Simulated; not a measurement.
Method: DFT PBE, scalar-relativistic, plane waves, PAW. All cells share a 420 eV cutoff and Γ-centred k meshes spaced at most about 0.3 Å⁻¹ (about 0.25 or finer for metals, 2π included). No spin polarisation in the final relaxations.

These are static total energies at zero pressure. All come from trial cells, and lower structures may exist.

Task: These unrelaxed guesses for Si are each relaxed within their symmetry. Order them by the energy at which they end, lowest first.
A.

```
Si
1.0
     4.23422    0.00000    0.00000
     0.00000    7.41963    0.00000
    -1.85661    0.00000    3.82360
Si
6
Direct
  0.06208 0.25000 0.94323
  0.93792 0.75000 0.05677
  0.50000 0.50000 0.50000
  0.50000 0.00000 0.50000
  0.70459 0.25000 0.30478
  0.29541 0.75000 0.69522
```

B.

```
Si
1.0
    -1.97483    3.06972    4.95382
     1.97483   -3.06972    4.95382
     1.97483    3.06972   -4.95382
Si
6
Direct
  0.00000 0.00000 0.00000
  0.53378 0.32915 0.20463
  0.12452 0.32915 0.79537
  0.87548 0.67085 0.20463
  0.46622 0.67085 0.79537
  0.50000 0.00000 0.50000
```

Result: A (ends in Cmcm, 0 meV/atom), B (ends in Cmmm, 16 meV/atom).

Cells relaxed within their symmetry can be saddle points. The part of the Crystallography Open Database at hand lists Si in space groups No. 64, 74, 164, 191, 194 and others; no cell shown has one of them. Some structure types and database cells were kept out of the candidates from the start, so a known form may be missing.

Timing: of two of the runs behind this (PBE cell relaxation; inputs of 3 to 6 atoms), the shorter took 65 s of wall time and the longer 3.6 min, on one thread of Arm Neoverse N1 or Intel Xeon 6975P-C (Granite Rapids). Launch command: `dft run input.yaml --threads 1 --pin off --max-ram 2560MiB --backend cpu --events-out ev --progress --plain --runs-dir out`. The hosts were shared with other jobs. The program was a development build.
